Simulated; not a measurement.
# Ga started on a W site in 1H monolayer WS2, 48 atoms

Computed with DFT, PBEsol, PAW, plane waves.

Command:

```sh
dft run in.yaml --threads 8 --pin off --max-ram 118750MiB --runs-dir r --events-out ev --progress --plain --backend cuda --devices 0, --max-vram 170GiB
```

The input less its lattice and atoms (starting moments on atoms near the defect: 1 μB in all):

```yaml
kpoints:
  mp_grid: { grid: [1, 1, 1] }
hamiltonian:
  xc: pbesol
magnetization:
  spin_polarized: true
scf:
  occupations: { method: fermi_dirac, width: 0.01 }
relax:
  f_tol: 0.03
  max_steps: 80
  escape_saddle: false
  adjacent_minimum: "off"
output:
  forces: true
  eigenvalues: true
  populations: true
```

Start:

```xyz
48
Lattice="12.5813 0.0000 0.0000 -6.2907 10.8958 0.0000 0.0000 0.0000 18.0000" Properties=species:S:1:pos:R:3 pbc="T T T"
W    -0.0136    1.8007    9.0120
W    -1.5748    4.5075    8.9892
W    -3.1088    7.2783    8.9881
W    -4.7107   10.0040    9.0017
W     3.0982    1.8059    8.9914
W     0.0214    7.2530    9.0003
W    -1.5823    9.9819    9.0140
W     6.3327    1.8462    9.0070
W     4.7462    4.5393    9.0066
W     3.1518    7.2452    9.0094
W     1.6149    9.9976    8.9880
W     9.4441    1.8467    9.0172
W     7.8746    4.5079    8.9894
W     6.3078    7.2827    9.0204
W     4.7046    9.9811    9.0098
Ga    1.6035    4.5680    9.0042
S     1.5735    0.9113   10.5783
S     0.0136    3.6510   10.5869
S    -1.5709    6.3728   10.5329
S    -3.1499    9.0578   10.6085
S     4.7335    0.9092   10.5578
S     3.1586    3.6559   10.5581
S     1.5555    6.3457   10.5528
S     0.0056    9.0847   10.5591
S     7.8521    0.9139   10.5558
S     6.2672    3.6403   10.5499
S     4.7198    6.3670   10.5381
S     3.1083    9.0859   10.5808
S    11.0144    0.9412   10.5302
S     9.4524    3.6799   10.5527
S     7.8552    6.3605   10.5665
S     6.3135    9.0705   10.5489
S     1.5630    0.9300    7.4694
S    -0.0183    3.6421    7.4407
S    -1.5808    6.3442    7.4363
S    -3.1344    9.0884    7.4387
S     4.6930    0.9119    7.4113
S     3.1518    3.6228    7.4586
S     1.6011    6.3521    7.4488
S     0.0345    9.0617    7.4375
S     7.8650    0.8962    7.4124
S     6.2801    3.6324    7.4587
S     4.7417    6.3445    7.4495
S     3.1245    9.0728    7.4352
S    11.0267    0.9148    7.4102
S     9.4252    3.6197    7.4387
S     7.8933    6.3553    7.4437
S     6.3307    9.0819    7.4254
```

Steps:

| step | energy less the first (eV) | largest force component (eV/Å) |
| --- | --- | --- |
| start | 0.000 | 1.706 |
| 1 | -0.135 | 1.134 |
| 2 | -0.722 | 0.229 |
| 3 | -0.736 | 0.025 |

A structure on the way, about -0.13 eV from the start:

```
W Ga S
1.0
    12.58135    0.00000    0.00000
    -6.29067   10.89577    0.00000
     0.00000    0.00000   18.00000
W Ga S
15 1 32
Direct
  0.07448 0.15576 0.50014
  0.07066 0.41512 0.49996
  0.08108 0.66438 0.50018
  0.08209 0.91459 0.50027
  0.33655 0.15683 0.50004
  0.33722 0.68169 0.50011
  0.33750 0.91815 0.50006
  0.58025 0.16234 0.50003
  0.59153 0.41137 0.50017
  0.59618 0.68239 0.49979
  0.58353 0.92084 0.49984
  0.83021 0.16295 0.49930
  0.83425 0.41848 0.50002
  0.83185 0.66469 0.49983
  0.83701 0.91893 0.49931
  0.33827 0.42146 0.50059
  0.16833 0.08200 0.58660
  0.15630 0.32908 0.58287
  0.16834 0.58439 0.58619
  0.17019 0.83395 0.58549
  0.41830 0.07928 0.58988
  0.42157 0.32900 0.58452
  0.42387 0.59679 0.58397
  0.42151 0.84139 0.58977
  0.66739 0.08490 0.58846
  0.67016 0.32761 0.58862
  0.66513 0.58228 0.58609
  0.67384 0.84429 0.58763
  0.91188 0.08059 0.58847
  0.90767 0.32758 0.58835
  0.91606 0.58300 0.58766
  0.91473 0.83174 0.58679
  0.16865 0.08166 0.41407
  0.15686 0.32969 0.41748
  0.16868 0.58480 0.41375
  0.16907 0.83286 0.41474
  0.41958 0.07887 0.41076
  0.42088 0.32885 0.41607
  0.42337 0.59546 0.41612
  0.42070 0.84187 0.41028
  0.66646 0.08451 0.41143
  0.66989 0.32782 0.41159
  0.66486 0.58179 0.41383
  0.67314 0.84398 0.41213
  0.91257 0.08093 0.41110
  0.90870 0.32935 0.41163
  0.91584 0.58305 0.41211
  0.91549 0.83194 0.41308
```

End:

```xyz
48
Lattice="12.5813 0.0000 0.0000 -6.2907 10.8958 0.0000 0.0000 0.0000 18.0000" Properties=species:S:1:pos:R:3 pbc="T T T"
W    -0.0170    1.7681    9.0007
W    -1.6307    4.5091    8.9996
W    -3.1370    7.2574    8.9998
W    -4.7130    9.9935    9.0001
W     3.1725    1.7682    9.0001
W    -0.0184    7.3384    9.0002
W    -1.5620    9.9944    9.0003
W     6.3060    1.8155    9.0005
W     4.7858    4.5107    9.0003
W     3.1746    7.3371    9.0004
W     1.5782    9.9998    9.0010
W     9.4317    1.8153    9.0006
W     7.8687    4.5373    8.9996
W     6.2929    7.2578    9.0001
W     4.7175    9.9945    9.0007
Ga    1.5826    4.5617    9.0044
S     1.5779    0.9123   10.5679
S    -0.0563    3.6077   10.5522
S    -1.5507    6.3459   10.5541
S    -3.1399    9.0766   10.5601
S     4.7374    0.8989   10.5708
S     3.2124    3.6056   10.5529
S     1.5764    6.4451   10.5616
S    -0.0002    9.1131   10.5777
S     7.8687    0.9097   10.5706
S     6.3261    3.6228   10.5793
S     4.7069    6.3466   10.5553
S     3.1553    9.1121   10.5777
S    11.0000    0.8999   10.5710
S     9.4107    3.6223   10.5794
S     7.8686    6.3576   10.5650
S     6.2953    9.0773   10.5599
S     1.5774    0.9128    7.4323
S    -0.0554    3.6078    7.4497
S    -1.5505    6.3458    7.4455
S    -3.1394    9.0773    7.4401
S     4.7375    0.8991    7.4298
S     3.2107    3.6066    7.4496
S     1.5770    6.4429    7.4413
S     0.0008    9.1137    7.4233
S     7.8686    0.9092    7.4307
S     6.3255    3.6220    7.4209
S     4.7066    6.3466    7.4450
S     3.1553    9.1124    7.4236
S    11.0001    0.8994    7.4299
S     9.4107    3.6210    7.4202
S     7.8686    6.3578    7.4347
S     6.2948    9.0779    7.4406
```

Self-consistency was reached.

Time: 7.9 s of wall time on one NVIDIA GB200 with 8 processor threads, on a host shared with other runs; peak host memory 2.2 GiB.

Q: How much energy did the relaxation gain, and which atom moved most?

A: 0.74 eV in 3 steps, from a start with small random displacements; atom 23 (S) moved 0.10 Å, the median atom 0.04 Å (drift of the whole cell removed).
